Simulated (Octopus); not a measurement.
# TiSe (F-43m) in Octopus: notebook

One crystal, TiSe, is run at these levels: PBE; tasks: single point.

Program: Octopus 16.4. These are calculated values, not measurements. Logs are shortened: lines on timing, memory, paths and dates and some standing lists are left out, and cuts for length are marked.

### Step 1. The cell of the first run

The structure is cubic, space group F-43m (No. 216). Conventional cell: a = 6.206 Å, b = 6.206 Å, c = 6.206 Å, α = 90.00°, β = 90.00°, γ = 90.00°. Ti (site symmetry -43m) is surrounded by 4 Se at 2.69 Å. Se (site symmetry -43m) has 4 Ti at 2.69 Å as nearest neighbours.

The cell comes from a database or a generator and needn't be the stable form of this composition.

### Step 2. Single point, PBE, 29.88 Å³/atom (strain along xy of 0)

File inp:

```
CalculationMode = gs
UnitsOutput = eV_Angstrom
PeriodicDimensions = 3
ExperimentalFeatures = yes
PseudopotentialSet = sg15
%LatticeParameters
 1*angstrom | 1*angstrom | 1*angstrom
%
%LatticeVectors
 0 | 3.10300365 | 3.10300365
 3.10300365 | 0 | 3.10300365
 3.10300365 | 3.10300365 | 0
%
%ReducedCoordinates
 "Ti" | 0 | 0 | 0
 "Se" | 0.25 | 0.25 | 0.25
%
%Spacing
 0.15132103*angstrom | 0.15132103*angstrom | 0.15132103*angstrom
%
DerivativesOrder = 8
%KPointsGrid
 5 | 5 | 5
%
KPointsUseSymmetries = yes
XCFunctional = gga_x_pbe + gga_c_pbe
SmearingFunction = fermi_dirac
Smearing = 0.05*eV
ExtraStates = 8
Eigensolver = rmmdiis
ConvRelDens = 1e-6
MaximumIter = 120
SCFCalculateStress = yes
```

Potentials or basis: sg15 (PBE).

Launch:

```
$ OMP_NUM_THREADS=1 octopus > out.log
```

out.log:

```text
Running octopus

[... 13 lines left out ...]

Input: [AllElectronType = no]
Input: [PseudopotentialSet = sg15]
Reading Coordinates from ReducedCoordinates block

****************************** Species *******************************
  Species 'Ti'
    type             : pseudopotential
    file             : 'Ti_ONCV_PBE-1.2.upf'
    file format      : UPF2
    valence charge   : 12.0
    atomic number    :  22
    form on file     : kleinman-bylander
    lmax             : 2
    llocal           : -1
    projectors per l : 2
    total projectors : 6
    application form : kleinman-bylander
    orbitals         :  0
    bound orbitals   :  0

  Species 'Se'
    type             : pseudopotential
    file             : 'Se_ONCV_PBE-1.2.upf'
    file format      : UPF2
    valence charge   : 6.0
    atomic number    :  34
    form on file     : kleinman-bylander
    lmax             : 2
    llocal           : -1
    projectors per l : 2
    total projectors : 6
    application form : kleinman-bylander
    orbitals         :  0
    bound orbitals   :  0

**********************************************************************

***************************** Symmetries *****************************
Space group No.  216
International: F-43m
Schoenflies: Td^2
Info: The system has    24 symmorphic symmetries that can be used.
  Index                Rotation matrix                      Fractional translations
    1 :     1   0   0     0   1   0     0   0   1      0.000000    0.000000    0.000000
    2 :     0   0  -1     1   0  -1     0   1  -1      0.000000    0.000000    0.000000
    3 :     0  -1   1     0  -1   0     1  -1   0      0.000000    0.000000    0.000000
    4 :    -1   1   0    -1   0   1    -1   0   0      0.000000    0.000000    0.000000
    5 :    -1   0   0    -1   0   1    -1   1   0      0.000000    0.000000    0.000000
    6 :     1  -1   0     0  -1   0     0  -1   1      0.000000    0.000000    0.000000
[... 16 lines left out ...]
   23 :     1   0  -1     0   0  -1     0   1  -1      0.000000    0.000000    0.000000
   24 :     0  -1   1     1  -1   0     0  -1   0      0.000000    0.000000    0.000000
Info: The system also has     0 nonsymmorphic symmetries (not used for electrons).
**********************************************************************

Input: [CurvMethod = curv_affine]
Input: [DerivativesStencil = stencil_stargeneral]

****************************** Lattice *******************************
  Lattice Vectors [A]
    0.000000    3.103004    3.103004
    3.103004    0.000000    3.103004
    3.103004    3.103004    0.000000
  Cell volume =            59.7554 [A^3]
  Reciprocal-Lattice Vectors [A^-1]
   -1.012436    1.012436    1.012436
    1.012436   -1.012436    1.012436
    1.012436    1.012436   -1.012436
  Cell angles [degree]
    alpha =   60.000
    beta  =   60.000
    gamma =   60.000
**********************************************************************

Checking if the generated full k-point grid is symmetric

    10 k-points generated from parameters :
 ---------------------------------------------------
    n =    5    5    5

    s1  =  0.50  0.50  0.50

   index |      weight  |             coordinates              |
       1 |     0.008000 |    0.000000    0.000000    0.000000  |
       2 |     0.064000 |    0.200000    0.000000    0.000000  |
       3 |     0.048000 |    0.200000    0.200000    0.000000  |
       4 |     0.096000 |   -0.200000    0.200000    0.000000  |
       5 |     0.192000 |   -0.200000    0.200000    0.200000  |
       6 |     0.064000 |    0.400000    0.000000    0.000000  |
       7 |     0.192000 |   -0.400000    0.200000    0.000000  |
       8 |     0.192000 |   -0.200000    0.400000    0.200000  |
       9 |     0.048000 |    0.400000    0.400000    0.000000  |
[... 58 lines left out ...]

Info: Pseudopotential for Se
  Radii for localized parts:
    local part     =  1.3 A
    non-local part =  1.7 A
    orbitals       =  0.0 A

Input: [RelativisticCorrection = non_relativistic]
[... 11 lines left out ...]
      Block       2 contains       4 states:       5 -       8
      Block       3 contains       4 states:       9 -      12
      Block       4 contains       4 states:      13 -      16
      Block       5 contains       1 states:      17 -      17
Info: Ground-state allocation done.
Info: Could not find 'restart/gs' directory for restart.
[... 5 lines left out ...]

**************************** Eigensolver *****************************
Input: [Eigensolver = rmmdiis]
Input: [Preconditioner = pre_filter]
Input: [PreconditionerFilterFactor = 0.6000]
Input: [SubspaceDiagonalization = standard]
Info: The rmmdiis eigensolver requires     42.1 MiB of additional
      memory.  This amount can be reduced by decreasing the value
      of the variable StatesBlockSize (currently set to 4).
**********************************************************************

[... 6 lines left out ...]

** Warning:
**   The are no atomic orbitals available, cannot do LCAO.

Info: Unnormalized total charge =     17.870768
Info: Renormalized total charge =     18.000000
Info: Setting up Hamiltonian.
Orthogonalizing wavefunctions.
Info: Ground-state restart information will be written to 'restart/gs'.
Info: SCF using complex wavefunctions.
Info: Starting SCF iteration.

** Warning:
**   Symmetrization discrepancy ratio (scalar) =  2.15723E-01

*********************** SCF CYCLE ITER #    1 ************************
 etot  =  6.91243102E+03 abs_ev   =  1.64E+04 rel_ev   =  2.08E+00
 ediff =        2.54E+02 abs_dens =  1.87E+01 rel_dens =  1.04E+00
Matrix vector products: 1870
Converged eigenvectors: 0

#  State  KPoint  Eigenvalue [eV]  Occupation    Error
      1       1      -12.333209    2.000000   ( 8.0E-01)
      1       2      -11.904410    2.000000   ( 7.8E-01)
      1       3      -11.639760    2.000000   ( 7.9E-01)
      1       4      -10.963953    2.000000   ( 7.9E-01)
      1       5      -10.457300    2.000000   ( 7.8E-01)
      1       6      -10.155290    2.000000   ( 8.1E-01)
      1       9       -9.572077    2.000000   ( 8.0E-01)
      1       8       -9.217354    2.000000   ( 7.8E-01)
[... 23 lines left out ...]
     17       9     1420.208631    0.000000   ( 2.1E+01)
     17       8     1423.705730    0.000000   ( 2.1E+01)
     17       7     1426.598043    0.000000   ( 2.1E+01)
     17       2     1428.348197    0.000000   ( 2.1E+01)
     17       3     1434.310613    0.000000   ( 2.1E+01)
     17       5     1435.927702    0.000000   ( 2.1E+01)
     17       4     1437.923368    0.000000   ( 2.1E+01)
     17       1     1439.301705    0.000000   ( 2.1E+01)

Density of states:

-------------------------%--------------------------------------------
------------------------%%--------------------------------------------
------------------------%%--------------------------------------------
------------------------%%--------------------------------------------
------------------------%%%-------------------------------------------
-----------------------%%%%-------------------------------------------
%----------------------%%%%%------------------------------------------
%---------------------%%%%%%------------------------------------------
%---------------------%%%%%%%%-------------------%---------------%--%-
%---------------------%%%%%%%%%%---%%%-%--------%%--------------%%--%%
                          ^

Fermi energy =   529.514518 eV

**********************************************************************

** Warning:
**   Symmetrization discrepancy ratio (scalar) =  6.90358E-02

*********************** SCF CYCLE ITER #    2 ************************
 etot  =  2.64248676E+03 abs_ev   =  4.26E+03 rel_ev   =  1.17E+00
 ediff =        1.57E+02 abs_dens =  1.71E+00 rel_dens =  9.49E-02
Matrix vector products: 1870
Converged eigenvectors: 0
[... 219 lines left out ...]
Fermi energy =     3.263676 eV

**********************************************************************

Info: restarting mixing.

*********************** SCF CYCLE ITER #   21 ************************
 etot  = -1.83102303E+03 abs_ev   =  1.55E+00 rel_ev   =  4.96E-03
 ediff =        2.43E-01 abs_dens =  4.61E-01 rel_dens =  2.56E-02
Matrix vector products: 1870
Converged eigenvectors: 0
[... 175 lines left out ...]
*********************** SCF CYCLE ITER #   36 ************************
 etot  = -1.82786408E+03 abs_ev   =  9.31E-04 rel_ev   =  2.95E-06
 ediff =        4.89E-05 abs_dens =  1.37E-05 rel_dens =  7.62E-07
Matrix vector products: 1870
Converged eigenvectors: 0

#  State  KPoint  Eigenvalue [eV]  Occupation    Error
      1       1      -54.811042    2.000000   ( 2.5E-07)
      1       2      -54.810886    2.000000   ( 3.7E-07)
      1       3      -54.810834    2.000000   ( 2.8E-07)
      1       4      -54.810697    2.000000   ( 6.8E-07)
      1       6      -54.810633    2.000000   ( 5.8E-06)
      1       5      -54.810613    2.000000   ( 6.5E-07)
      1       7      -54.810529    2.000000   ( 5.6E-06)
      1       9      -54.810497    2.000000   ( 6.3E-07)
[... 23 lines left out ...]
     17       3        9.799735    0.000000   ( 3.4E-02)
     17       7        9.957584    0.000000   ( 3.0E-02)
     17       5       10.231629    0.000000   ( 1.5E-03)
     16      10       10.436815    0.000000   ( 4.6E-03)
     16       9       10.482980    0.000000   ( 8.1E-03)
     17       8       10.719637    0.000000   ( 1.5E-02)
     17      10       11.240755    0.000000   ( 2.9E-03)
     17       9       11.881117    0.000000   ( 6.7E-04)

Density of states:

-------------------------%--------------------------------------------
-------------------------%--------------------------------------------
-------------------------%----------------------------------%---------
-------------------------%------------------------------%---%---------
-------------------------%------------------------------%---%%--------
-------------------------%------------------------------%---%%--------
-------------------------%------------------------------%---%%--------
%------------------------%--------------------%--------%%---%%---%%%--
%------------------------%--------------------%--------%%---%%%--%%%--
%------------------------%--------------------%--------%%--%%%%%%%%%%-
                                                            ^

Fermi energy =     3.136359 eV

**********************************************************************

Info: SCF converged in   36 iterations

** Warning:
**   Some of the states are not fully converged!

Info: Number of matrix-vector products:      67320
Info: Finished writing information to 'restart/gs'.

Octopus emitted 39 warnings.
```

Wall time 3.6 min (1 thread of Intel Xeon Platinum 8488C (Sapphire Rapids), shared host); peak memory 0.3 GiB.

What came out:

```
Free energy            : -1827.9040 eV
Pressure               : -9.9 GPa
Band gap on the k mesh : none (metal or under the smearing width)
```

### Step 3. Single point, PBE, 28.11 Å³/atom (strain along xy of -0.03)

Changes to inp since step 2:

```diff
@@ -9,5 +9,5 @@
 %LatticeVectors
- 0 | 3.10300365 | 3.10300365
- 3.10300365 | 0 | 3.10300365
- 3.10300365 | 3.10300365 | 0
+ 0 | 3.00991354 | 3.10300365
+ 3.00991354 | 0 | 3.10300365
+ 3.00991354 | 3.00991354 | 0
 %
@@ -18,3 +18,3 @@
 %Spacing
- 0.15132103*angstrom | 0.15132103*angstrom | 0.15132103*angstrom
+ 0.14906850*angstrom | 0.14906850*angstrom | 0.14678140*angstrom
 %
```

Potentials or basis: sg15 (PBE).

Launch:

```
$ OMP_NUM_THREADS=1 octopus > out.log
```

Run time: 6.8 min. Hardware: 1 thread of Intel Xeon Platinum 8488C (Sapphire Rapids), shared host; peak memory 0.47 GiB.

Results (log left out):

| Property | Result |
| --- | --- |
| Free energy | -1828.1049 eV |
| Pressure | -8.3 GPa |
| Band gap on the k mesh | none (metal or under the smearing width) |

### Step 4. Single point, PBE, 31.70 Å³/atom (strain along xy of 0.03)

Changes to inp since step 3:

```diff
@@ -9,5 +9,5 @@
 %LatticeVectors
- 0 | 3.00991354 | 3.10300365
- 3.00991354 | 0 | 3.10300365
- 3.00991354 | 3.00991354 | 0
+ 0 | 3.19609376 | 3.10300365
+ 3.19609376 | 0 | 3.10300365
+ 3.19609376 | 3.19609376 | 0
 %
@@ -18,3 +18,3 @@
 %Spacing
- 0.14906850*angstrom | 0.14906850*angstrom | 0.14678140*angstrom
+ 0.15360762*angstrom | 0.15360762*angstrom | 0.15586066*angstrom
 %
```

Launch:

```
$ OMP_NUM_THREADS=1 octopus > out.log
```

Wall time 6.7 min (1 thread of Intel Xeon Platinum 8488C (Sapphire Rapids), shared host); peak memory 0.47 GiB.

The run converged. Its results:

- Free energy: -1827.6615 eV
- Pressure: -11.0 GPa
- Band gap on the k mesh: none (metal or under the smearing width)

### Step 5. Single point, PBE, 28.99 Å³/atom (strain along xy of -0.015)

Changes to inp since step 4:

```diff
@@ -9,5 +9,5 @@
 %LatticeVectors
- 0 | 3.19609376 | 3.10300365
- 3.19609376 | 0 | 3.10300365
- 3.19609376 | 3.19609376 | 0
+ 0 | 3.0564586 | 3.10300365
+ 3.0564586 | 0 | 3.10300365
+ 3.0564586 | 3.0564586 | 0
 %
@@ -18,3 +18,3 @@
 %Spacing
- 0.15360762*angstrom | 0.15360762*angstrom | 0.15586066*angstrom
+ 0.15019041*angstrom | 0.15019041*angstrom | 0.14905121*angstrom
 %
```

Launch:

```
$ OMP_NUM_THREADS=1 octopus > out.log
```

Run time: 6.8 min. Hardware: 1 thread of Intel Xeon Platinum 8488C (Sapphire Rapids), shared host; peak memory 0.47 GiB.

The run converged. Its results:

* Free energy: -1828.0106 eV
* Pressure: -9.2 GPa
* Band gap on the k mesh: none (metal or under the smearing width)

### Step 6. Single point, PBE, 30.78 Å³/atom (strain along xy of 0.015)

Changes to inp since step 5:

```diff
@@ -9,5 +9,5 @@
 %LatticeVectors
- 0 | 3.0564586 | 3.10300365
- 3.0564586 | 0 | 3.10300365
- 3.0564586 | 3.0564586 | 0
+ 0 | 3.1495487 | 3.10300365
+ 3.1495487 | 0 | 3.10300365
+ 3.1495487 | 3.1495487 | 0
 %
@@ -18,3 +18,3 @@
 %Spacing
- 0.15019041*angstrom | 0.15019041*angstrom | 0.14905121*angstrom
+ 0.15246016*angstrom | 0.15246016*angstrom | 0.15359084*angstrom
 %
```

Potentials or basis: sg15 (PBE).

Launch:

```
$ OMP_NUM_THREADS=1 octopus > out.log
```

Wall time 7.1 min (1 thread of Intel Xeon Platinum 8488C (Sapphire Rapids), shared host); peak memory 0.47 GiB.

The run converged. Its results:

- Free energy: -1827.7872 eV
- Pressure: -10.5 GPa
- Band gap on the k mesh: none (metal or under the smearing width)
